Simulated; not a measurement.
Structures of CuSn$_{3}$: which is lowest?

Plane-wave DFT with scalar-relativistic PAW potentials, cutoff 420 eV, Γ-centred meshes chosen by cell and gap, Gaussian smearing with energies taken to zero width. Every cell was relaxed (cell and atoms) in a run of its own, within the symmetry of its start. Functional: PBE.

Relaxed structures (starts from databases or built by putting these elements on another compound's sites):
A. Pm-3n, 8 atoms in the computed cell, a = 5.809 Å; sites (symmetry × multiplicity) Cu m-3. × 2, Sn -4m.2 × 6; start: built
B. Pm-3m, 4 atoms in the computed cell, a = 4.577 Å; sites (symmetry × multiplicity) Cu m-3m × 1, Sn 4/mm.m × 3; start: built

Problem. Rank them by energy. Could pressure change the order?

Solution.
| structure | group | E − E(lowest) (meV/atom) | V (Å³/atom) | gap on mesh (eV) |
| --- | --- | --- | --- | --- |
| B | Pm-3m | 0.0 | 23.98 | 0.00 |
| A | Pm-3n | 62 | 24.50 | 0.00 |

B is lowest, 62 meV/atom under A. The lowest is also the densest of these, so pressure wouldn't bring one of the others in at first order. Other structures may lie lower than all of these, and vibrations aren't counted.

Of two timed runs behind this (PBE cell relaxation; inputs of 4 to 8 atoms), the shorter took 58 s of wall time and the longer 3.1 min, on one thread of Intel Xeon Platinum 8259CL (Skylake/Cascade Lake). The hosts were shared with other jobs. The program was a development build.
